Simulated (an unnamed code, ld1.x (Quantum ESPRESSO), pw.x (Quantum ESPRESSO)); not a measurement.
Equation-of-state test of one TM potential (molybdenum)

```json
{
  "Element": "Mo (Z = 42)",
  "Generator": "ld1.x (Quantum ESPRESSO) 7.5",
  "Type": "norm-conserving Troullier–Martins (Kleinman–Bylander form)",
  "Functional": "PBE",
  "Relativity": "scalar-relativistic",
  "Frozen core": "[Kr]",
  "Valence charge": "6",
  "Reference configuration": "4d5 5s1 5p0",
  "Partial waves": "5s (bound): rc 2.55 bohr; 4d (bound): rc 1.45 bohr; 4f channel at -0.05 Ry: rc 3.60 bohr; 5p (bound, empty): rc 4.20 bohr",
  "Local potential": "the p channel",
  "Core correction": "Bessel-smoothed model core inside 1.35 bohr"
}
```

Crystal test: bcc Mo in pw.x 7.5, no spin, 15³ k-points, Fermi–Dirac smearing 0.01 Ry, cutoffs 70/280 Ry. The reference is all-electron LAPW (unnamed code) with the same functional, mesh and smearing; V0 and B0 come from Birch–Murnaghan fits to the pressures at five volumes. Errors are pseudo minus all-electron; Δ is the rms difference of the E(V) curves that follow from these fits, minima aligned, over ±6 % about the mean V0. Mesh and smearing are coarse, so the numbers serve the comparison and aren't converged zero-temperature values; the lattice is a test structure that the element need not adopt.

All-electron: a0 = 3.162 Å (V0 = 15.80 Å³/atom), B0 = 259.2 GPa.

Question: How far does the potential miss the all-electron equation of state?

Answer: mean pressure error (GPa): +8.80; a0 (Å): 3.197; a0 error (%): +1.12; B0 error (%): -5.4; Δ (meV/atom): 29.4. The largest radius (4.20 bohr) exceeds half the bond length (2.59 bohr), so the spheres overlap, which is one possible source of error among others. This is a poor potential for the solid. Atomic configuration tests: 2 of 7 tests not solved or not reliable. The logarithmic derivative shows an extra or strongly shifted pseudo pole above the reference energy (s near 1.03 Ry).

```csv
V (Å³/atom),P all-electron (GPa),P pseudo (GPa)
15.012,14.82,24.77
15.407,6.93,16.26
15.802,-0.00,8.76
16.197,-6.08,2.15
16.592,-11.41,-3.68
```

Question: At the middle volume, how do free energy and pressure move when the wave cutoff is lowered (ecutrho kept at four times it)?

Answer:

```json
{"cutoff (Ry)": "32", "shift of F (meV/atom)": "+963.5", "shift of P (GPa)": "-35.85"}
{"cutoff (Ry)": "42", "shift of F (meV/atom)": "+152.4", "shift of P (GPa)": "-8.02"}
{"cutoff (Ry)": "56", "shift of F (meV/atom)": "+7.4", "shift of P (GPa)": "-0.69"}
```

The run at the middle volume (120 k-points, 7 iterations) took about 14 s on one core of a shared host (Neoverse-V1, 32 threads, 247 GiB, load 17).
